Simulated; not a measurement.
Tc-Au mixtures, a scan of ordered alloys across composition

Program: the program's Python interface.

At the Python prompt:
```pycon
>>> from collections import Counter
>>> import csv
>>> import warnings
>>> import dft
>>> import numpy as np
>>> def fcc(A, a):
...     return (
...         dft.Lattice.fcc(a)
...         .space_group(225)
...         .atom(A, (0, 0, 0))
...         .primitive()
...     )
...
>>> A_FIRST, A_LAST = 3.85, 4.07
>>> def ground_state(name, crystal):
...     calc = crystal.calculation()
...     calc = calc.basis(45 * dft.Ry)
...     calc = calc.functional("lda")
...     calc = calc.kpoints(spacing=0.33)
...     calc = calc.occupations("fermi_dirac", width=0.1).band_table()
...     calc = calc.relax(force_tolerance=0.01, fix_cell=["shape"])
...     return calc.run(threads=1, pin="off")
...
>>> def volume_per_atom(outcome):
...     return abs(np.linalg.det(outcome.lattice.cell_ang)) / len(outcome.lattice.sites)
...
>>> def counts(outcome):
...     return Counter(site.symbol for site in outcome.lattice.sites)
...
>>> warnings.simplefilter("ignore", dft.DeckWarning)
>>> phases = {}
>>> for k in range(4 + 1):
...     a = A_FIRST + (A_LAST - A_FIRST) * k / 4
...     cell = fcc("Tc", a).conventional().resolved()
...     sites = [site.position for site in cell.sites if site.symbol == "Tc"]
...     for position in sites[:k]:
...         cell = cell.substitution("Au", at=position, replaces="Tc")
...     phases[f"Tc{4 - k}Au{k}"] = cell.resolved()
...
>>> done = {}
>>> for name, crystal in phases.items():
...     done[name] = ground_state(name, crystal)
...     print(f"{name}: {done[name].report['energy_sigma0_ev']:.4f} eV, {len(done[name].lattice.sites)} atoms")
...
Tc4Au0: -21124.6968 eV, 4 atoms
Tc3Au1: -28708.0253 eV, 4 atoms
Tc2Au2: -36290.8402 eV, 4 atoms
Tc1Au3: -43874.0629 eV, 4 atoms
Tc0Au4: -51459.6578 eV, 4 atoms
>>> # mixing quantities against the straight line between the end members, both on this lattice
>>> x = {name: counts(o)["Au"] / (counts(o)["Tc"] + counts(o)["Au"]) for name, o in done.items()}
>>> first, last = min(x, key=x.get), max(x, key=x.get)
>>> energy = {name: o.report["energy_sigma0_ev"] / len(o.lattice.sites) for name, o in done.items()}
>>> volume = {name: volume_per_atom(o) for name, o in done.items()}
>>> rows = []
>>> for name in sorted(done, key=x.get):
...     line = lambda table: (1 - x[name]) * table[first] + x[name] * table[last]
...     rows.append((name, x[name], 1000 * (energy[name] - line(energy)), volume[name], 100 * (volume[name] / line(volume) - 1)))
...
>>> with open("alloy.csv", "w", newline="") as handle:
...     writer = csv.writer(handle)
...     writer.writerow(["cell", "x(Au)", "E_mix (meV/atom)", "V (A^3/atom)", "excess V (%)"])
...     writer.writerows([round(v, 4) if isinstance(v, float) else v for v in row] for row in rows)
...
55
>>> print(open("alloy.csv").read())
cell,x(Au),E_mix (meV/atom),V (A^3/atom),excess V (%)
Tc4Au0,0.0,0.0,13.856,0.0
Tc3Au1,0.25,102.9481,14.2566,-2.0407
Tc2Au2,0.5,334.2777,14.993,-1.692
Tc1Au3,0.75,463.6587,15.9741,0.1599
Tc0Au4,1.0,0.0,16.6461,0.0
>>> # a fit of these few cells to Omega x(1 - x); small periodic cells, not a random solution
>>> shape = np.array([row[1] * (1 - row[1]) for row in rows])
>>> print("Omega =", round(float(shape @ [row[2] for row in rows] / (shape @ shape)), 1), "meV/atom")
Omega = 1429.1 meV/atom
```

Mixing energies: +464 meV an atom at x(Tc) = 0.25 (volume +0.2 % off the straight line), +334 meV an atom at x(Tc) = 0.50 (volume -1.7 % off the straight line) and +103 meV an atom at x(Tc) = 0.75 (volume -2.0 % off the straight line). All are positive, so the end members on this lattice are favoured over these cells.

What to keep in mind:
- Absolute energies stand on the zero of these potentials, so only differences at equal settings mean something.
- For the metals among these phases the mesh is modest: differences between phases can be off by up to 40 meV an atom.
- Atoms and volume are relaxed with the cell's shape held, which in cells of lower than cubic symmetry can hide stresses and shift volumes.
- Spin-orbit coupling, which matters for elements this heavy, is left out.
- These are small ordered cells, with both end members on the same lattice, which need not be their own; they aren't random solutions. Differences under about 40 meV an atom lie within the error of mesh and functional.
- The cells are prototypes set up for this calculation and needn't exist.
- Wall time of the script: 2.7 min on 1 thread of AMD EPYC 7571 (shared host), peak memory 0.48 GiB.
